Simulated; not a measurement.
## Notes on SrMnO3

```
Mn O Sr
1.0
     3.86491    0.00000    0.00000
     0.00000    3.86491    0.00000
     0.00000    0.00000    3.86491
Mn O Sr
1 3 1
Direct
  0.00000 0.00000 0.00000
  0.50000 0.00000 0.00000
  0.00000 0.50000 0.00000
  0.00000 0.00000 0.50000
  0.50000 0.50000 0.50000
```

Method: PBE, with U_eff = 5.19 eV on Mn d (all-electron-ortho-atomic projectors), collinear spin; PAW, plane waves to 420 eV, 5×5×5 (shifted by 0.5, 0.5, 0.5 steps) mesh, fermi-dirac occupations (width 0.0875 eV), atoms fixed.

Magnetic state (reached from a saved solution, and it need not be the lowest): Mn1 up.

(1) What do density and ELF say about some of the short contacts?

(2) Is there a gap?

(3) What does the stress say?

(4) How large are the moments?

Origin: a known structure type with other elements, at an estimated volume, so it need not be a known compound. Caveats: another magnetic order, which this cell may not hold, can open a gap; the k mesh is coarse if the cell is a metal.

## Answers

(1) Mn–O at 1.93 Å: least valence density 0.70 e/Å³ and ELF 0.22 there. Sr–O at 2.73 Å: least valence density 0.15 e/Å³ and ELF 0.07 there. Both are smooth PAW fields, read partly inside the augmentation spheres.

(2) It is a metal, with about 1.3 states/eV a cell as the mean within 0.25 eV of the Fermi level, mostly O p (84 %) and Mn d (12 %).

(3) The pressure is 3.7 GPa (compression positive), so with the atoms held at these fractions the cell would first expand.

(4) Mn1 +3.41 μB of spin moment in Bader basins; net size 3.08 μB a cell.

The run behind this (5 atoms in its input) took 32 s (wall time) on one thread (processor not recorded). The program was a development build.
